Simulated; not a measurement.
# What DFT gives for YbSi2Ni2

```xyz
5
Lattice="0.0000 4.0169 0.0000 4.0169 0.0000 0.0000 2.0084 2.0084 -4.5983" Properties=species:S:1:pos:R:3 pbc="T T T"
Ni    2.0084    4.0169   -2.2991
Ni    4.0169    2.0084   -2.2991
Yb    0.0000    0.0000    0.0000
Si    2.0084    2.0084   -1.1496
Si    4.0169    4.0169   -3.4487
```

Method: r2SCAN, no spin polarisation; PAW, plane waves to 500 eV, 6×6×6 Γ-centred mesh, fermi-dirac occupations (width 0.0252 eV), atoms fixed.

**At the Fermi level.** It is a metal, with about 8.2 states/eV a cell as the mean within 0.25 eV of the Fermi level, mostly Yb f (64 %) and Ni d (17 %).
**Formation energy.** -0.75 eV an atom against the elements' usual phases (free molecules for gases, crystals otherwise, with no correction for O₂ or N₂), so it is bound against them; other compounds may still compete. Relaxing would lower it.
**Charges.** Bader charges in e: Yb +1.49, Si -0.19, Ni -0.56. In the mean Yb gives up most and Ni takes most.
**Stress.** The pressure is -1.7 GPa (compression positive), so with the atoms held at these fractions the cell would first shrink; the forces are large, so a full relaxation may end otherwise. The principal stresses -4.9, -4.9, 4.7 GPa differ, so its shape would change too.
**Forces.** The largest is on Si4 (and as large on other atoms): 1.09 eV/Å, components (0.00, 0.00, -1.09). It makes 180° with the line to a nearest neighbour, Si5 at 2.30 Å, pointing away from it.

Origin: a known structure type with other elements, at an estimated volume, so it need not be a known compound. Caveats: no spin polarisation, so a magnetic state may lie lower; f levels without a U or exact exchange are poorly placed.

The run behind this (5 atoms in its input) took 84 s of wall time on one thread (processor not recorded). The program was a development build.
